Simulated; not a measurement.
**Migration: Na started in the widest void in zincblende GaN, 65 atoms, charge +1**

The calculation used DFT, PBEsol, PAW, plane waves.

Command:

```sh
dft run in.yaml --threads 8 --pin off --max-ram 118750MiB --runs-dir r --events-out ev --progress --plain --backend cuda --devices 0, --max-vram 170GiB
```

The input less its lattice and atoms:

```yaml
crystal:
  symmetry: { detect: false }
kpoints:
  mp_grid: { grid: [1, 1, 1], shift: [0.25, 0.25, 0.25] }
hamiltonian:
  xc: pbesol
total_charge: 1
scf:
  occupations: { method: fermi_dirac, width: 0.01 }
neb:
  images: 5
  f_tol: 0.06
  max_iterations: 90
  relax_end_points: true
```

First end, relaxed:

```xyz
65
Lattice="8.9962 0.0000 0.0000 0.0000 8.9962 0.0000 0.0000 0.0000 8.9962" Properties=species:S:1:pos:R:3 pbc="T T T"
Ga    0.0000    0.0029    0.0001
Ga    8.9643    8.9670    4.4914
Ga    8.9639    4.4937    8.9640
Ga    8.9933    4.5031    4.5007
Ga    4.4909    8.9670    8.9644
Ga    4.5003    0.0001    4.5008
Ga    4.5005    4.5033    8.9935
Ga    4.6396    4.6430    4.6406
Ga    2.2448    2.2474    8.9936
Ga    2.1073    2.1101    4.6372
Ga    2.2523    6.7798    8.9646
Ga    2.2447    6.7507    4.5005
Ga    6.7767    2.2550    8.9648
Ga    6.7478    2.2474    4.5005
Ga    6.7451    6.7479    0.0006
Ga    6.7775    6.7802    4.4919
Ga    2.2449    0.0002    2.2449
Ga    2.2524    8.9677    6.7765
Ga    2.1065    4.6411    2.1062
Ga    2.2447    4.5029    6.7479
Ga    6.7767    8.9673    2.2526
Ga    6.7451    0.0030    6.7454
Ga    6.7480    4.5030    2.2450
Ga    6.7774    4.4943    6.7777
Ga    8.9937    2.2474    2.2450
Ga    8.9649    2.2551    6.7765
Ga    8.9646    6.7796    2.2527
Ga    0.0003    6.7478    6.7452
Ga    4.6384    2.1097    2.1074
Ga    4.5004    2.2475    6.7479
Ga    4.5006    6.7509    2.2452
Ga    4.4918    6.7804    6.7779
N     1.1222    1.1249    1.1224
N     1.0444    1.0472    5.6981
N     1.0434    5.7016    1.0436
N     1.1224    5.6250    5.6225
N     5.6985    1.0466    1.0441
N     5.6223    1.1252    5.6225
N     5.6224    5.6251    1.1226
N     5.7028    5.7056    5.7030
N     3.3726    3.3749    1.1246
N     3.3717    3.3745    5.6203
N     3.3721    7.8732    1.1208
N     3.3722    7.8733    5.6243
N     7.8704    3.3748    1.1208
N     7.8705    3.3750    5.6242
N     7.8703    7.8731    1.1127
N     7.8708    7.8736    5.6325
N     3.3723    1.1273    3.3728
N     3.3721    1.1234    7.8705
N     3.3720    5.6230    3.3723
N     3.3722    5.6268    7.8706
N     7.8703    1.1233    3.3723
N     7.8704    1.1153    7.8703
N     7.8706    5.6268    3.3724
N     7.8706    5.6350    7.8708
N     1.1245    3.3748    3.3728
N     1.1206    3.3748    7.8705
N     1.1206    7.8732    3.3723
N     1.1125    7.8733    7.8702
N     5.6202    3.3745    3.3722
N     5.6241    3.3749    7.8705
N     5.6241    7.8733    3.3724
N     5.6323    7.8736    7.8710
Na    3.3738    3.3776    3.3728
```

The last end differs by the jump below and was relaxed too.

Atom 65 (Na) jumps. The converged band:

```csv
image,path length (Å),energy (eV),x of the mover (Å),y (Å),z (Å)
0,0.00,0.000,3.374,3.378,3.373
1,0.37,0.238,3.521,3.524,3.228
2,0.74,0.787,3.710,3.713,3.039
3,1.11,1.088,3.914,3.917,2.835
4,1.52,0.676,4.140,4.143,2.608
5,1.92,-0.100,4.350,4.353,2.397
6,2.33,-0.396,4.498,4.500,2.250
```

Highest image (3):

```
Ga N Na
1.0
     8.99624    0.00000    0.00000
     0.00000    8.99624    0.00000
     0.00000    0.00000    8.99624
Ga N Na
32 32 1
Direct
  0.99869 0.99900 0.99857
  0.00138 0.00170 0.50024
  0.99584 0.49928 0.99483
  0.99883 0.50151 0.50225
  0.49896 0.99615 0.99484
  0.50120 0.99913 0.50225
  0.49734 0.49766 0.99722
  0.51156 0.51189 0.53256
  0.24558 0.24589 0.99480
  0.25100 0.25132 0.49867
  0.25009 0.75437 0.99572
  0.24557 0.75533 0.50412
  0.75406 0.25040 0.99572
  0.75502 0.24588 0.50412
  0.74673 0.74706 0.00309
  0.75423 0.75454 0.49956
  0.24750 0.99917 0.24849
  0.24940 0.00167 0.74837
  0.21765 0.51168 0.23854
  0.24753 0.50153 0.75090
  0.75489 0.99614 0.25060
  0.75116 0.99907 0.75105
  0.75279 0.49775 0.25233
  0.75497 0.49933 0.75409
  0.99885 0.24781 0.24849
  0.00136 0.24972 0.74837
  0.99583 0.75519 0.25060
  0.99876 0.75147 0.75105
  0.51139 0.21796 0.23856
  0.50122 0.24784 0.75090
  0.49744 0.75310 0.25233
  0.49902 0.75528 0.75410
  0.12298 0.12330 0.12371
  0.12748 0.12779 0.62222
  0.11367 0.63565 0.11414
  0.12300 0.62619 0.62671
  0.63534 0.11398 0.11414
  0.62588 0.12331 0.62671
  0.62031 0.62063 0.12937
  0.63591 0.63622 0.63633
  0.36829 0.36860 0.11385
  0.37627 0.37658 0.62615
  0.37448 0.87619 0.12379
  0.37498 0.87682 0.62652
  0.87588 0.37479 0.12379
  0.87651 0.37529 0.62652
  0.87358 0.87389 0.12290
  0.87730 0.87761 0.62521
  0.37621 0.12366 0.37343
  0.37497 0.12361 0.87312
  0.36848 0.63641 0.38118
  0.37446 0.62613 0.87394
  0.87655 0.12355 0.37468
  0.87723 0.12487 0.87248
  0.87587 0.62616 0.37529
  0.87364 0.62715 0.87618
  0.12335 0.37651 0.37343
  0.12330 0.37528 0.87312
  0.12324 0.87687 0.37468
  0.12456 0.87754 0.87248
  0.63610 0.36878 0.38117
  0.62582 0.37477 0.87394
  0.62585 0.87618 0.37529
  0.62684 0.87395 0.87618
  0.43504 0.43536 0.31512
```

Problem. What are the barriers forward and back?

Solution. 1.088 eV forward and 1.485 eV back, at the single k point (¼, ¼, ¼) without its symmetry partners and without charge corrections. The two differ because the ends are different sites or relaxed into different distortions; from the lower end the barrier is the larger one. The one k point singles out an axis, so the ends can be distorted along it and jumps that symmetry makes equal can differ. The highest image climbed; that it is a first-order saddle isn't proved.

Time: 20 s of wall time on one NVIDIA GB200 with 8 processor threads, on a host shared with other runs; peak host memory 2.4 GiB.
